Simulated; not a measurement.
**PtS: equation of state with PBE**

PtS:

```
Pt S
1.0
     3.52876    0.00000    0.00000
    -1.76438    3.05600    0.00000
     0.00000    0.00000    3.44390
Pt S
1 1
Direct
  0.00000 0.00000 0.00000
  0.66667 0.33333 0.50000
```

The cell comes from a database or a generator and needn't be the stable form of this composition.

```json
{
  "Program": "unnamed code",
  "Task": "equation of state",
  "Functional": "PBE",
  "Potentials or basis": "built-in PAW",
  "Cutoff": "420 eV",
  "Density cutoff": "1680 eV",
  "k mesh": "9 × 9 × 8",
  "Occupations": "fermi-dirac, width 0.05 eV",
  "Spin": "no spin polarisation"
}
```

```json
{
 "Equilibrium volume": "16.69 Å³/atom (rough: see the caveat)",
 "Bulk modulus at fixed shape and positions": "144 GPa (rough)"
}
```

Energy against volume, from the lowest point:
| volume (Å³/atom) | energy (meV/atom) |
| --- | --- |
| 17.455 | 0.00 |
| 17.827 | 16.01 |
| 18.198 | 36.90 |
| 18.569 | 62.03 |
| 18.941 | 90.83 |
| 19.312 | 122.82 |
| 19.683 | 157.56 |

All runs of the series together: 14 s on 2 threads of Arm Neoverse V1 (shared host).

Caveat: the minimum lies near or beyond the end of the volumes run; the cell was scaled at fixed shape and fractional positions, which overstates the stiffness of a crystal with free parameters, most of all of layers and chains. The run has no spin-orbit coupling, so splittings on Pt are missing.
